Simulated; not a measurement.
Theory: DFT PBE, scalar-relativistic, plane waves, PAW. All cells share a 420 eV cutoff and Γ-centred k meshes spaced about 0.3 Å⁻¹ or finer (0.25 for metals, 2π included). No spin polarisation.

Temperature and zero-point effects are left out.

Compare these two cells of Si3Bi2Te2, each relaxed at this level.

A.

```
Si Bi Te
1.0
     1.91133    1.10351   14.31492
    -1.91133    1.10351   14.31492
     0.00000   -2.20701   14.31492
Si Bi Te
3 2 2
Direct
  0.00000 0.00000 0.00000
  0.15315 0.15315 0.15315
  0.84685 0.84685 0.84685
  0.55860 0.55860 0.55860
  0.44140 0.44140 0.44140
  0.70446 0.70446 0.70446
  0.29554 0.29554 0.29554
```

B.

```
Si Bi Te
1.0
     4.03751    0.00000    0.00000
    -2.01876    3.49659    0.00000
     0.00000    0.00000   14.93271
Si Bi Te
3 2 2
Cartesian
  0.0000 0.0000 6.3078
  0.0000 0.0000 8.6249
  0.0000 0.0000 0.0000
  0.0000 2.3311 9.9709
  2.0188 1.1655 4.9618
  0.0000 2.3311 1.5482
  2.0188 1.1655 13.3845
```

Question: Which form is favoured at zero pressure, and by what margin per atom?

Answer: B is lower, by 17 meV/atom. A has space group R-3m (No. 166), 25.9 Å³/atom and no gap on its mesh; B has space group P-3m1 (No. 164), 30.1 Å³/atom and no gap. A holds Si–Si nets (shortest 2.49 Å); B holds Si–Si pairs (shortest 2.32 Å). Even the lower one lies +0.19 eV/atom against the reference forms of the elements (uncorrected), so neither is stable at this level. In A, Si on a site of symmetry -3m has 6 Te at 2.74 Å; Bi is surrounded by 3 Si at 2.94 Å; around Te lie 3 Si at 2.74 Å; 1 more site not described. In B, around Si on a site of symmetry 3m lie 1 Si at 2.32 Å and 3 Bi at 2.69 Å; Bi is surrounded by 3 Si at 2.69 Å; Te is surrounded by 3 Si at 2.80 Å; 1 more site not described. Both come from trial cells of a structure search.

For metals, differences of a few meV/atom aren't resolved. Weakly bound directions are ill-defined at this level, which has no dispersion term (R-3m, P-3m1), and this can change margins and order among such cells. Spin–orbit coupling, which can matter for Bi and Te, is left out. With atoms moved at random, B came back. A had no clear such test and can be a saddle point.

Wall time of the runs, where recorded: PBE cell relaxation (2 runs, 7 atoms), 2.6 to 13 min each on one thread; PBE phonon run, 8.4 min on 3 threads. They ran on Intel Xeon Platinum 8488C (Sapphire Rapids). Launch command of the longest: `dft run input.yaml --threads 1 --pin off --max-ram 2560MiB --backend cpu --events-out ev --progress --plain --runs-dir out`. This isn't a like-for-like benchmark. The hosts were shared, and the program was a development build.
